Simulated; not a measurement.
Ca2TeSe, ordered on the rocksalt lattice (P4/mmm) with 4 atoms a cell, relaxed with r2SCAN, was run in a PAW code under altered settings. All numbers are computed, without spin polarisation but where a row says otherwise.

```xyz
4
Lattice="4.3668 0.0000 0.0000 0.0000 4.3668 0.0000 0.0000 0.0000 6.1749" Properties=species:S:1:pos:R:3 pbc="T T T"
Se    0.0000    0.0000    0.0000
Ca    0.0000    0.0000    3.0874
Te    2.1834    2.1834    3.0874
Ca    2.1834    2.1834    0.0000
```

The base run's other keys:
```yaml
kpoints:
  mp_grid: { grid: [4, 4, 2] }
hamiltonian:
  xc: hse06
scf:
  occupations: { method: fixed }
  n_extra_bands: 5
```

It takes 13 iterations with 2301 plane waves at 420 eV and 12 k points, and leaves a mean stress of +0.20 GPa. The gap over this mesh is 2.571 eV. It ran on 4 threads of Arm Neoverse N1 (shared host).

Outcomes, with energy and stress as changes against the base:
```tsv
setting	outcome	ΔF (meV/atom)	Δ mean stress (GPa)	gap on the mesh (eV)	iterations	wall time
PBE hybrid, exx coeff 1.0, omega 0.5 1/Å	converged	–	-0.4	3.388	21	41 s
PBE hybrid, exx coeff 0.15, omega 0.3 1/Å	converged	–	+0.2	2.117	12	29 s
accuracy: high	converged	0.0	0.0	2.571	13	30 s
```
A dash marks a value that wasn't obtained or can't be compared. Stress is positive in compression. The base took 29 s. The base's mesh is coarse for a hybrid, so its own values aren't converged.

- PBE hybrid, exx coeff 1.0, omega 0.5 1/Å. That is 100 % exact exchange, screened with ω = 0.5 1/Å, against HSE06's 25 % screened at 0.208 1/Å. The mean stress moves by -0.4 GPa and the gap on the mesh by +0.817 eV (to 3.388). Totals of different functionals aren't comparable.
- PBE hybrid, exx coeff 0.15, omega 0.3 1/Å. That is 15 % exact exchange, screened with ω = 0.3 1/Å, against HSE06's 25 % screened at 0.208 1/Å. The mean stress moves by +0.2 GPa and the gap on the mesh by -0.454 eV (to 2.117). Totals of different functionals aren't comparable.

Within 1 meV an atom, 0.1 GPa and 0.005 eV of the base stay: accuracy: high.

Spin-orbit coupling is left out, which matters wherever the heavy atoms make up the band edges.

The stress of a hybrid is loosely converged in these runs.

The meshes of the hybrids are coarse, so their gaps aren't converged to the digits shown.
